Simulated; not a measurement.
# Si3AsF: competing structures

The calculation used DFT PBE, scalar-relativistic, plane waves, PAW. All cells share a 420 eV cutoff and Γ-centred k meshes spaced at most about 0.3 Å⁻¹ (about 0.25 or finer for metals, 2π included). No spin polarisation.

Formation energies are uncorrected and refer to the elements' standard structures at the same level (F₂ as a molecule).

Temperature and zero-point effects are left out. Larger cells and other orderings weren't all tried, so the list isn't exhaustive. The k mesh leaves some 4 meV/atom of noise in the energy of each metallic cell. Weakly bound directions are ill-defined at this level, which has no dispersion term (R3m), and this can change margins and order among such cells. Kohn–Sham gaps at this level usually fall short of measured ones. The reference form of As is held partly by dispersion forces, which this level lacks.

Invented guesses were relaxed alike, and ends that match in structure were merged. ΔE counts from the first row. Coordination counts As or Si atoms around F (for each partner element, those within 1.25 times its shortest distance or 1.15 times the sum of covalent radii, where it is the nearest in units of that sum or under 1.3; the shortest distance is added where it is long for a bond). The ends were matched against large subsets of the Crystallography Open Database and the Materials Project, so a missing match doesn't prove that a structure is unreported.

```tsv
#	reached from	type and space group	atoms	Å³/atom	coordination	ΔE (meV/atom)	gap on mesh (eV)	in databases
1	NaNO3 type (R32)	R32 (No. 155)	5	19.3	F 3 from 2.2 Å	0	0.00	no match
2	GaFe3As type (P-6m2)	P-6m2 (No. 187)	5	16.6	F 9 from 2.4 Å	9	0.00	no match
3	RbClO3 type (R3m)	R3m (No. 160)	5	22.4	F 3 from 2.2 Å	67	0.24	no match
4	random cell	P6/mmm (No. 191)	5	20.4	F 2 from 2.1 Å	229	0.00	no match
5	NdBPd3 type (Pm-3m)	antiperovskite, Pm-3m (No. 221)	5	17.7	F 6 from 2.2 Å	461	0.00	no match
6	LaTiO3 type (Pm-3m)	antiperovskite, Pm-3m (No. 221)	5	23.3	F 12 from 3.5 Å	832	0.00	no match
```

The lowest: Space group R32 (No. 155), trigonal, a = 6.726 Å, c = 7.402 Å. Si is surrounded by 1 F at 2.17 Å, 2 Si at 2.47 Å and 2 As at 2.59 Å; As is surrounded by 6 Si at 2.59 Å; around F lie 3 Si at 2.17 Å. Its energy over the elements is +0.06 eV/atom. The separate elements lie lower, so it is unstable against them. An observed structure of this formula, if there is one, may be missing.

```cif
data_structure
_symmetry_space_group_name_H-M 'R32:H'
_symmetry_Int_Tables_number 155
_cell_length_a 6.7262
_cell_length_b 6.7262
_cell_length_c 7.4023
_cell_angle_alpha 90.000
_cell_angle_beta 90.000
_cell_angle_gamma 120.000
_cell_volume 290.03
loop_
_atom_site_label
_atom_site_type_symbol
_atom_site_symmetry_multiplicity
_atom_site_Wyckoff_symbol
_atom_site_fract_x
_atom_site_fract_y
_atom_site_fract_z
_atom_site_occupancy
Si1 Si 9 e 0.00000 0.32245 0.50000 1
As1 As 3 a 0.00000 0.00000 0.00000 1
F1 F 3 b 0.00000 0.00000 0.50000 1
```

The second: Space group P-6m2 (No. 187), hexagonal, a = 4.109 Å, c = 5.667 Å. Si on a site of symmetry 3m has 1 Si at 2.44 Å, 3 Si at 2.67 Å, 3 F at 2.67 Å and 3 As at 2.87 Å; Si on a site of symmetry -6m2 has 3 F at 2.37 Å, 6 Si at 2.67 Å and 2 As at 2.83 Å; around As lie 8 Si at 2.83–2.87 Å; F is surrounded by 3 Si at 2.37 Å and 6 Si at 2.67 Å (long contacts). Counting As or Si atoms around F, the first has F 3 from 2.2 Å and the second has F 9 from 2.4 Å. The first holds Si–Si chains (shortest 2.47 Å); the second holds Si–Si pairs (shortest 2.44 Å). Cells relaxed within their symmetry can be saddle points. Some candidate types were left out of the draw beforehand, so a known form may be missing.
